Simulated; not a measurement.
**Polymorphs of Mg2BeS3**

Level of theory: DFT PBE, scalar-relativistic, plane waves, PAW. All cells share a 420 eV cutoff and Γ-centred k meshes spaced at most about 0.3 Å⁻¹ (2π included). No spin polarisation.

Energies over the elements count from the elements' standard structures at the same level, with no fitted energy shifts.

These are static total energies at zero pressure. The comparison covers the computed candidates alone. Kohn–Sham gaps at this level usually fall short of measured ones. The reference form of S is held partly by dispersion forces, which this level lacks.

Invented guesses were relaxed alike, and ends that match in structure were merged. ΔE counts from the first row. Coordination counts S atoms around Be and Mg (those within 1.25 times the shortest such distance or 1.15 times the sum of covalent radii, 1.27 where that leaves under three; a plus sign parts nearer from farther groups). The ends were matched against large subsets of the Crystallography Open Database and the Materials Project, so a missing match doesn't prove that a structure is unreported.

```csv
#,reached from,type and space group,atoms,Å³/atom,coordination,ΔE (meV/atom),gap on mesh (eV),in databases
1,a cell proposed by chemical analogy,Cmc2_1 (No. 36),12,19.8,"Mg 4, Be 4",0,3.74,no match
2,a cell proposed by chemical analogy,Cc (No. 9),12,19.9,"Mg 4, Be 4",19,3.44,no match
3,a cell proposed by chemical analogy,Imm2 (No. 44),6,19.9,"Mg 4, Be 4",28,3.37,no match
4,a cell proposed by chemical analogy,P6_3mc (No. 186),12,17.4,"Mg 3+3, Be 1+3",100,2.37,no match
```

The lowest: Space group Cmc2_1 (No. 36), orthorhombic, a = 11.597 Å, b = 6.691 Å, c = 6.134 Å. Mg is surrounded by 4 S at 2.46–2.47 Å; around Be lie 4 S at 2.13–2.15 Å; around S on a site of symmetry 1 lie 1 Be at 2.13 Å and 3 Mg at 2.46–2.47 Å; S on a site of symmetry m has 2 Be at 2.13–2.15 Å and 2 Mg at 2.46 Å. Its energy over the elements is −1.285 eV/atom. It lies below the elements, which doesn't yet make it stable against other compounds or structures. An observed structure of this formula, if there is one, may be missing.

```
CELL_PARAMETERS angstrom
5.79846 -3.34551 0.00000
5.79846 3.34551 0.00000
0.00000 0.00000 6.13370
ATOMIC_POSITIONS crystal
Mg 0.48885 0.83408 0.49836
Mg 0.51115 0.16592 0.99836
Mg 0.16592 0.51115 0.49836
Mg 0.83408 0.48885 0.99836
Be 0.15598 0.84402 0.99547
Be 0.84402 0.15598 0.49547
S 0.16611 0.53401 0.09682
S 0.46599 0.83389 0.09682
S 0.86910 0.13090 0.14618
S 0.83389 0.46599 0.59682
S 0.53401 0.16611 0.59682
S 0.13090 0.86910 0.64618
```

The second: Space group Cc (No. 9), monoclinic, a = 6.607 Å, b = 11.615 Å, c = 6.531 Å, β = 108.0°. Mg on its first site is surrounded by 4 S at 2.44–2.49 Å; Mg on its second site has 4 S at 2.44–2.47 Å; Be has 4 S at 2.13–2.19 Å; S on its first site is surrounded by 2 Be at 2.16–2.19 Å and 2 Mg at 2.47–2.49 Å; 2 more sites not described. Counting S atoms around Be and Mg, the first and the second both have Mg 4, Be 4. Cells relaxed within their symmetry can be saddle points. Some types were kept out of the candidates beforehand, so the set may lack a known form.
